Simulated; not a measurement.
**ThB6: input and output**

input.yaml

```yaml
crystal:
  lattice:
    - [4.07667079, -0.01931062, 0.00153907]
    - [-0.01931062, 4.07707299, 0.01476617]
    - [0.00153907, 0.01476617, 4.06542436]
  atoms:
    - { symbol: B, position: [0.220106, 0.498824, 0.473452] }
    - { symbol: B, position: [0.48756, 0.218728, 0.46168] }
    - { symbol: B, position: [0.804917, 0.48966, 0.467799] }
    - { symbol: B, position: [0.488579, 0.849988, 0.524703] }
    - { symbol: B, position: [0.503349, 0.520722, 0.200511] }
    - { symbol: B, position: [0.519481, 0.516593, 0.829472] }
    - { symbol: Th, position: [0.020133, 0.002514, 0.002062] }
kpoints:
  mp_grid: { grid: [5, 5, 5], shift: [0.5, 0.0, 0.5] }
magnetization:
  spin_polarized: false
scf:
  occupations: { method: cold, width: 0.0297 }
  lower_state_search: "off"
  max_iter: 200
hamiltonian:
  pseudopotentials: { kind: paw }
  xc: r2scan
basis:
  ecutwfc: 500
  fft_grid_basis: typed
output:
  forces: true
  stress: true
  eigenvalues: true
  bader: true
  populations: true
  elf: true
  write_potential: true
  volumetric_format: npy
  dos:
    e_range: [-12, 8]
    de: 0.05
    projected: { site_lists: { B: [B], Th: [Th] } }
checkpoint:
  read: saved_state
```

The run starts from an earlier solution of this cell. 

Excerpt of what it printed:

```
Pseudopotentials: kind: paw
Pseudopotential: B, paw, valence charge 3, recommended cutoff 500 eV (meta_gga), B.paw
Pseudopotential: Th, paw, valence charge 12, recommended cutoff 500 eV (meta_gga), Th.paw
Functional definition: r2SCAN
  exchange = r2scan_x(k0 = k0, k1 = k1, a1 = a1)
  correlation = r2scan_c
Crystal: 7 atoms, lattice volume = 67.569 Å³
Basis set: ecut = 500 eV, 1743 PW (Γ), exchange–correlation on 120×120×120 points (64 copies of the dense FFT grid, shifted against one another)
Bands: 22, of which v1, the nominal top of the filled ones, is band 15 counted from 1 (14 counted from 0)
Symmetry: 1 space group operations
Space group: P1 (ITA 1), of the structure as read, at distance tolerance 4.1e-5 Å
k-points: 63 of 125 (time reversal used)
Initial density: read from a saved state, or passed on in memory by an earlier SCF of this step, an earlier step, the calling program or the single point that the run made first
Functional: x = r2scan, c = r2scan; τ floored in thin density (d = 2e-4 eV/Å³)
Free energy (F): -14185.9982 eV
Harris-Foulkes:  -14185.9982 eV  (|F-HF|=1.10e-7)
Internal energy: -14185.9984 eV  (E = F + TS)
E sigma→0 (E₀):  -14185.9982 eV
Entropy (-TS):   0.0002 eV (0.026 meV/atom)
Fermi energy:    14.8444 eV
Step filling:    the computed levels leave a gap of 0.0206 eV = 0.7 smearing widths at the electron count; against every level under it full and every level over it empty, smearing changes F+E_penalty+E_count by +0.059 meV and its σ→0 estimate by -1.80e-3 meV
--- Stress (GPa, compression-positive) ---
        9.1566      -0.8042      -1.9622
       -0.8042      11.3924      -6.6955
       -1.9622      -6.6955      12.5856
  P = ⅓ Tr σ = 11.0449 GPa (110.449 kbar)
```

Origin: a known structure type with other elements, at an estimated volume, so it need not be a known compound. Caveats: the k mesh is coarse if the cell is a metal; atoms or cell far from equilibrium.

The run behind this (7 atoms in its input) needed 2.4 min (wall time) on one thread (processor not recorded). The program was a development build.
